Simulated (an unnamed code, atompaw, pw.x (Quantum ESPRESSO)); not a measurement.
From atom to crystal: PAW (atompaw) potential for N

* Element: nitrogen
* Generator: atompaw 4.2.0.5
* Type: PAW
* Functional: PBE
* Relativity: scalar-relativistic
* Frozen core: [He]
* Valence charge: 5
* Reference configuration: 2s2 2p3
* Partial waves: 2s (bound): rc 2.50 bohr; 2s channel at -0.35 Ry: rc 2.50 bohr; 2p (bound): rc 2.50 bohr; 2p channel at 1.25 Ry: rc 2.50 bohr; 3d channel at 0.05 Ry: rc 2.50 bohr
* Local potential: bessel scheme, radius 1.80 bohr
* Core correction: smooth core density matched at 1.50 bohr
* Augmentation charge: besselshape compensation charge, radius 2.45 bohr; PAW radius 2.50 bohr; waves and projectors: custom polynom vanderbiltortho

Crystal test: fcc N in pw.x 7.5, no spin, 18³ k-points, Fermi–Dirac smearing 0.01 Ry, cutoffs 40/400 Ry. The reference is all-electron LAPW (unnamed code) with the same functional, mesh and smearing; V0 and B0 come from Birch–Murnaghan fits to the pressures at five volumes. Errors are pseudo minus all-electron; Δ is the rms difference of the E(V) curves that follow from these fits, minima aligned, over ±6 % about the mean V0. Mesh and smearing are coarse, so the numbers serve the comparison and aren't converged zero-temperature values; the lattice is a test structure that the element need not adopt. Spin polarisation is left out.

All-electron: a0 = 3.123 Å (V0 = 7.61 Å³/atom), B0 = 177.0 GPa.

Question: How far does the potential miss the all-electron equation of state?

Answer: mean pressure error (GPa): +1.66; a0 (Å): 3.132; a0 error (%): +0.30; B0 error (%): -1.1; Δ (meV/atom): 2.7. The largest radius (2.50 bohr) exceeds half the bond length (2.09 bohr), so the spheres overlap, which is one possible source of error among others.

```
V (Å³/atom)  P all-electron (GPa)  P pseudo (GPa)
      7.222                 10.44           12.45
      7.412                  5.03            6.79
      7.602                  0.28            1.90
      7.792                 -3.90           -2.40
      7.982                 -7.58           -6.15
```

Question: At the middle volume, how do free energy and pressure move when the wave cutoff is lowered (ecutrho held at 400 Ry)?

Answer:

| cutoff (Ry) | shift of F (meV/atom) | shift of P (GPa) |
| --- | --- | --- |
| 18 | +10.0 | -0.89 |
| 24 | +1.1 | -0.06 |
| 32 | +0.4 | -0.05 |

Input at the middle volume:

```
&control
  calculation='scf', prefix='x', pseudo_dir='./', outdir='./tmp', tstress=.true., disk_io='none'
/
&system
  ibrav=0, nat=1, ntyp=1, ecutwfc=40, ecutrho=400, nbnd=9,
  occupations='smearing', smearing='fd', degauss=0.01
/
&electrons
  conv_thr=1e-09, mixing_beta=0.4, electron_maxstep=70
/
ATOMIC_SPECIES
N 1.0 N.UPF
CELL_PARAMETERS angstrom
  0.00000000 1.56062762 1.56062762
  1.56062762 0.00000000 1.56062762
  1.56062762 1.56062762 0.00000000
ATOMIC_POSITIONS crystal
N 0.0000 0.0000 0.0000
K_POINTS automatic
18 18 18 0 0 0
```

```bash
pw.x < N.scf.in > N.scf.out
```

Lines of the output:

```
Message from routine setup:
     using ibrav=0 with symmetry is DISCOURAGED, use correct ibrav instead
     lattice parameter (alat)  =       4.1707  a.u.
     unit-cell volume          =      51.3008 (a.u.)^3
     number of electrons       =         5.00
     number of Kohn-Sham states=            9
     kinetic-energy cutoff     =      40.0000  Ry
     charge density cutoff     =     400.0000  Ry
     scf convergence threshold =      1.0E-09
     Exchange-correlation= SLA PW PBX PBC
     number of k points=   195  Fermi-Dirac smearing, width (Ry)=  0.0100
     iteration #  1     ecut=    40.00 Ry     beta= 0.40
     total energy              =     -27.88599783 Ry
     estimated scf accuracy    <       0.00007450 Ry
     iteration #  2     ecut=    40.00 Ry     beta= 0.40
     total energy              =     -27.88689788 Ry
     estimated scf accuracy    <       0.00004276 Ry
     iteration #  3     ecut=    40.00 Ry     beta= 0.40
     total energy              =     -27.88717619 Ry
     estimated scf accuracy    <       0.00002158 Ry
     iteration #  4     ecut=    40.00 Ry     beta= 0.40
     total energy              =     -27.88718317 Ry
     estimated scf accuracy    <       0.00000543 Ry
     iteration #  5     ecut=    40.00 Ry     beta= 0.40
     total energy              =     -27.88718536 Ry
     estimated scf accuracy    <       0.00000209 Ry
     iteration #  6     ecut=    40.00 Ry     beta= 0.40
     total energy              =     -27.88718525 Ry
     estimated scf accuracy    <       0.00000026 Ry
     iteration #  7     ecut=    40.00 Ry     beta= 0.40
     total energy              =     -27.88718547 Ry
     estimated scf accuracy    <       0.00000006 Ry
     iteration #  8     ecut=    40.00 Ry     beta= 0.40
     total energy              =     -27.88718533 Ry
     estimated scf accuracy    <       0.00000009 Ry
     iteration #  9     ecut=    40.00 Ry     beta= 0.40
     total energy              =     -27.88718537 Ry
     estimated scf accuracy    <       0.00000003 Ry
     iteration # 10     ecut=    40.00 Ry     beta= 0.40
     the Fermi energy is     9.0126 ev
!    total energy              =     -27.88718538 Ry
     estimated scf accuracy    <          2.1E-11 Ry
     smearing contrib. (-TS)   =      -0.00318157 Ry
     The total energy is F=E-TS. E is the sum of the following terms:
     one-electron contribution =       2.79938847 Ry
     hartree contribution      =       1.21560259 Ry
     xc contribution           =      -4.46059932 Ry
     ewald contribution        =     -19.43292312 Ry
     one-center paw contrib.   =      -8.00547243 Ry
     convergence has been achieved in  10 iterations
          total   stress  (Ry/bohr**3)                   (kbar)     P=       19.00
     Message from routine punch:
     Nothing written, as per user request (disk_io='none')
```

The run at the middle volume (195 k-points, 10 iterations) took about 6.8 s on one core of a shared host (AMD EPYC 9R45 96-Core Processor, 96 threads, 376 GiB, load 81).
